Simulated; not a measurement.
Method: DFT PBE, scalar-relativistic, plane waves, PAW. All cells share a 420 eV cutoff and Γ-centred k meshes spaced about 0.3 Å⁻¹ or finer (0.25 for metals, 2π included). No spin polarisation.

These are static total energies at zero pressure.

Compare these two cells of Si₂Ge₃, each relaxed at this level.

A. Space group R-3m (No. 166), trigonal, a = 3.983 Å, c = 48.818 Å. Si on its first site has 3 Si at 2.42 Å and 1 Ge at 2.43 Å; Si on its second site is surrounded by 3 Si at 2.42 Å and 1 Ge at 2.43 Å; around Ge on its first site lie 1 Si at 2.43 Å and 3 Ge at 2.46 Å; Ge on its second site is surrounded by 4 Ge at 2.46–2.48 Å; Ge on its third site has 1 Si at 2.43 Å and 3 Ge at 2.46 Å.

B. Space group R-3m (No. 166), trigonal, a = 3.984 Å, c = 48.833 Å. Si on its first site has 4 Si at 2.38–2.42 Å; Si on its second site is surrounded by 3 Si at 2.42 Å and 1 Ge at 2.43 Å; Ge on its first site has 4 Ge at 2.46–2.48 Å; Ge on its second site has 1 Si at 2.43 Å and 3 Ge at 2.46 Å; Ge on its third site is surrounded by 4 Ge at 2.46–2.48 Å.

Problem. Which arrangement of the elements on these sites is preferred, and by what margin?

Solution. They are level within the accuracy (2 meV/atom apart, with B the lower in these runs). The two share one framework of sites and differ in which element sits where. A has Si and Ge ordered on diamond sites, space group R-3m (No. 166), 22.4 Å³/atom and a gap of 0.27 eV on its mesh; B has Si and Ge ordered on diamond sites, space group R-3m (No. 166), 22.4 Å³/atom and a gap of 0.32 eV. Counting Ge atoms around Si (those within 1.25 times the shortest such distance or 1.15 times the sum of covalent radii, 1.27 where that leaves under three; a plus sign parts nearer from farther groups; the shortest distance is added where it exceeds 1.18 times the sum of covalent radii; a slash parts the counts of unlike sites), A has Si 1 and B has Si 1/3+3 from 3.9 Å. Both come from trial cells of a structure search.

Kohn–Sham gaps at this level usually fall short of measured ones. Small gaps are read on the mesh alone, and bands can cross between its points. Cells relaxed within their symmetry can be saddle points.

Timing: of two of the runs behind this (PBE cell relaxation; inputs of 10 atoms), the shorter took 4.6 min of wall time and the longer 4.8 min, on one thread of Intel Xeon 6975P-C (Granite Rapids). Launch command: `dft run input.yaml --threads 1 --pin off --max-ram 2560MiB --backend cpu --events-out ev --progress --plain --runs-dir out`. The hosts were shared with other jobs. The program was a development build.
